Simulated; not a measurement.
## Step by step: Tl$_{2}$S, relaxation of cell and atoms

These are results of DFT, PBE, PAW with the program's default frozen-core files, scalar-relativistic, not measurements.

Command: `dft run input.yaml --threads 1 --pin off --max-ram 4096MiB --backend cpu --events-out ev --progress --plain --runs-dir out` The run took 31 s on 1 thread of Arm Neoverse V2, with other jobs on the host, peak memory 0.4 GiB.

```yaml
crystal:
  lattice:
    - [0.0, 3.259547173, 3.259547173]
    - [3.259547173, 0.0, 3.259547173]
    - [3.259547173, 3.259547173, 0.0]
  atoms:
    - { symbol: S, position: [0.0, 0.0, 0.0] }
    - { symbol: Tl, position: [0.25, 0.25, 0.25] }
    - { symbol: Tl, position: [0.75, 0.75, 0.75] }
kpoints:
  mp_grid: { grid: [10, 10, 10] }
scf:
  occupations: { method: fermi_dirac, width: 0.05 }
hamiltonian:
  xc: pbe
  pseudopotentials: { kind: paw }
output:
  forces: true
  stress: true
  write_density: true
  write_potential: true
  elf: true
  volumetric_format: npy
relax:
  f_tol: 0.005
  max_steps: 80
  cell: {}
```

Spin–orbit coupling is left out, though it moves levels of the heavy atoms by tenths of an eV or more.

The cell is built from the fluorite type as a first guess.

The cutoff is 420 eV; energies and pressures of the walk include the program's estimate of the Pulay term.

Each frame lists the cell vectors (Å), then Cartesian positions (Å); symmetry keeps all forces zero. Free energies count from the first step, -23789.6875 eV.

The walk took 9 evaluations in all; steps that aren't listed are left out.

Step 1: E = 0.0 meV, P = 20.32 GPa

```
cell 0.0000 3.2595 3.2595 3.2595 0.0000 3.2595 3.2595 3.2595 0.0000
S     0.0000    0.0000    0.0000
Tl    1.6298    1.6298    1.6298
Tl    4.8893    4.8893    4.8893
```

Step 2: E = -924.5 meV, P = 8.91 GPa

```
cell 0.0000 3.4184 3.4184 3.4184 0.0000 3.4184 3.4184 3.4184 0.0000
S     0.0000    0.0000    0.0000
Tl    1.7092    1.7092    1.7092
Tl    5.1277    5.1277    5.1277
```

Step 3:

```
cell 0.0000 3.5663 3.5663 3.5663 0.0000 3.5663 3.5663 3.5663 0.0000
S     0.0000    0.0000    0.0000
Tl    1.7831    1.7831    1.7831
Tl    5.3494    5.3494    5.3494
```

Step 4: E = -1364.1 meV, P = -0.23 GPa

```
cell 0.0000 3.6776 3.6776 3.6776 0.0000 3.6776 3.6776 3.6776 0.0000
S     0.0000    0.0000    0.0000
Tl    1.8388    1.8388    1.8388
Tl    5.5164    5.5164    5.5164
```

Step 5: E = -1364.8 meV, P = 0.02 GPa

```
cell 0.0000 3.6674 3.6674 3.6674 0.0000 3.6674 3.6674 3.6674 0.0000
S     0.0000    0.0000    0.0000
Tl    1.8337    1.8337    1.8337
Tl    5.5011    5.5011    5.5011
```

Step 6: E = -1380.5 meV, P = 0.37 GPa (the cell of the step before, solved again on a basis chosen afresh, hence the jump)

Step 7: E = -1382.0 meV, P = 0.07 GPa

```
cell 0.0000 3.6826 3.6826 3.6826 0.0000 3.6826 3.6826 3.6826 0.0000
S     0.0000    0.0000    0.0000
Tl    1.8413    1.8413    1.8413
Tl    5.5238    5.5238    5.5238
```

Question: Give the energy, pressure of step 3.

Answer: E = -1299.5 meV, P = 2.84 GPa
```
S     0.0000    0.0000    0.0000
Tl    1.7831    1.7831    1.7831
Tl    5.3494    5.3494    5.3494
```

Question: How does the relaxation end?

Answer: It converges, with a = 7.372 Å, b = 7.372 Å, c = 7.372 Å, α = 90.00°, β = 90.00°, γ = 90.00° (conventional cell, space group Fm-3m). The last solve (on a basis chosen afresh for the final cell, so its energy is not quite comparable) gives E = -1382.2 meV, P = 0.01 GPa:
```
cell 0.0000 3.6860 3.6860 3.6860 0.0000 3.6860 3.6860 3.6860 0.0000
S     0.0000    0.0000    0.0000
Tl    1.8430    1.8430    1.8430
Tl    5.5290    5.5290    5.5290
```
